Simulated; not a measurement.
A crystal relaxed with r2SCAN has space group Cm (No. 8) and a = 15.155 Å, b = 4.085 Å, c = 7.073 Å, β = 117.4°.

```json
{"atom": "P", "site": "2a", "x": "0.9957", "y": "0.0000", "z": "0.6605"}
{"atom": "P", "site": "2a", "x": "0.7546", "y": "0.5000", "z": "0.5896"}
{"atom": "Xx", "site": "2a", "x": "0.8146", "y": "0.0000", "z": "0.4940"}
{"atom": "Xx", "site": "2a", "x": "0.5737", "y": "0.5000", "z": "0.4288"}
{"atom": "Sb", "site": "2a", "x": "0.5041", "y": "0.0000", "z": "0.1761"}
{"atom": "Sb", "site": "2a", "x": "0.7445", "y": "0.0000", "z": "0.0750"}
{"atom": "Xx", "site": "2a", "x": "0.8115", "y": "0.5000", "z": "0.9607"}
{"atom": "Xx", "site": "2a", "x": "0.5514", "y": "0.0000", "z": "0.8653"}
```

The r2SCAN gap is direct at Γ: 0.38 eV. HSE06 gives a direct gap of 0.74 eV at Γ. Meshes: r2SCAN 6×6×4, HSE06 4×4×2.

**Question.** Which element is Xx?
A. Al
B. In
C. Ga
D. B

**Answer.** C. Xx is Ga: Ga2SbP as one 8-atom ordering (Cm) on the wurtzite lattice. P has 4 Ga at 2.42–2.44 Å; P has 4 Ga at 2.36–2.45 Å; Ga has 3 P at 2.44–2.45 Å and 1 Sb at 2.65 Å; Ga has 2 P at 2.42–2.44 Å and 2 Sb at 2.60 Å; Sb has 4 Ga at 2.60–2.61 Å; Sb has 4 Ga at 2.57–2.65 Å; Ga has 1 P at 2.36 Å and 3 Sb at 2.57–2.60 Å; Ga has 2 P at 2.42 Å and 2 Sb at 2.60–2.61 Å.

All values are calculated for a non-magnetic cell, which may be hypothetical.

Spin-orbit coupling is left out, which matters wherever the heavy atoms make up the band edges.

The meshes of the hybrids are coarse, so their gaps aren't converged to the digits shown.

Time and hardware: 5 timed runs behind this (inputs of 8 atoms) needed 25 s to 3.2 min of wall time each (median 89 s), on 4 threads of Arm Neoverse V2. Of these: r2SCAN single point, 31 s; r2SCAN relaxation, 2.4 min; HSE06 single point, 3.2 min. The times give a sense of scale, and aren't a controlled comparison. The hosts were shared, so the times are rough. The program was a development build.
